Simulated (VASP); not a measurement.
Input of a VASP 6.6.1 run:

Contents of INCAR:

```
AGGAC    = 0.0          
ALGO     = Normal         # electronic algorithm
EDIFF    = 1E-6           # SCF threshold, eV
ENCUT    = 400            # plane-wave cutoff, eV
GGA      = MK             # functional
ISIF     = 2              # what is computed and relaxed
ISMEAR   = 0              # smearing method
ISYM     = 0            
LASPH    = T              # aspherical terms in the spheres
LCHARG   = F              # write CHGCAR
LREAL    = F              # projectors in reciprocal space
LUSE_VDW = T            
LWAVE    = F              # write WAVECAR
NELM     = 100            # most SCF steps
PARAM1   = 0.1234       
PARAM2   = 1.0          
PREC     = Accurate       # precision mode
SIGMA    = 0.01           # smearing width, eV
```

Contents of KPOINTS:

```
k-points
0
Gamma
  1 1 1
```

POSCAR

```
CO                                      
1.0
   11.4664208122      0.0000000000      0.0000000000
    0.0000000000     11.9664208122      0.0000000000
    0.0000000000      0.0000000000     12.4664208122
  C               O             
     1     1
Selective dynamics
Direct
     0.5219830802999965    0.5161969978000016    0.4612390425999990   F   F   F
     0.4773768660984496    0.4918125282876026    0.5398882485923223   T   T   T
```

Potentials or basis: VASP PAW PBE potentials, release 64 (C, O).

Command:

```bash
$ cat potpaw_PBE.64/C/POTCAR potpaw_PBE.64/O/POTCAR > POTCAR
$ mpirun -np 1 vasp_gam > vasp.out
```

(1) What does it give for the largest force?

(2) Predict the gap between the frontier levels.

## Answers

(1) 0.130 eV/Å.

(2) 6.92 eV.

Caveat: the standard files for N, O and F lose accuracy on very short bonds; the PAW data sets were made with another functional, which shifts forces and pressure a little.

The optB86b-vdW single point behind this (2 atoms in its input) took 13 min of wall time on one MPI rank of Intel Xeon 6975P-C (Granite Rapids). The host was shared with other jobs, which can slow a run.
